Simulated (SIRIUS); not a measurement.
**Zr4O in SIRIUS: the effect of functional**

Zr4O:

```
Zr O
1.0
     4.15281    0.00000    0.00000
     0.00000    4.15281    0.00000
     0.00000    0.00000    4.15281
Zr O
4 1
Direct
  0.50000 0.50000 0.50000
  0.00000 0.50000 0.50000
  0.50000 0.00000 0.50000
  0.50000 0.50000 0.00000
  0.00000 0.00000 0.00000
```

The cell was built by a generator and needn't be a form met in nature.

Alike in all runs:

| Quantity | Value |
| --- | --- |
| Program | SIRIUS 7.10.0 |
| Task | single point |
| Potentials or basis | PseudoDojo 0.4.1 PBE standard (scalar relativistic) |
| Cutoff | 1152 eV |
| Density cutoff | 4606 eV |
| k mesh | 3 × 3 × 3 |
| Occupations | fermi-dirac, width 0.05 eV |
| Spin | no spin polarisation |

```tsv
functional	pressure (GPa)
LDA	?
PBEsol	102.7
RPBE	112.9
revPBE	112.1
BLYP	120.7
PW91	110.5
AM05	101.4
EV93PW91	126.0
RGE2	103.9
WC	104.5
```

Problem. What does the run with functional LDA give?

Solution. Pressure 99.0 GPa.

Caveats: all runs use coarse meshes; the pressure on the cell as given is tens of GPa; the potentials were made for another functional, which shifts forces and pressure; the potentials were made for a functional far from this one (some runs).

Runs at the PBE level aren't shown here.

Cost: 10 timed runs behind this (inputs of 5 atoms) took 39 to 44 s of wall time each (median 43 s), on one thread of Arm Neoverse V1. Among them: EV93PW91 single point, 39 s; BLYP single point, 41 s; WC single point, 42 s; AM05 single point, 43 s; revPBE single point, 44 s; PBEsol single point, 44 s. This isn't a like-for-like benchmark. The hosts were shared with other jobs.
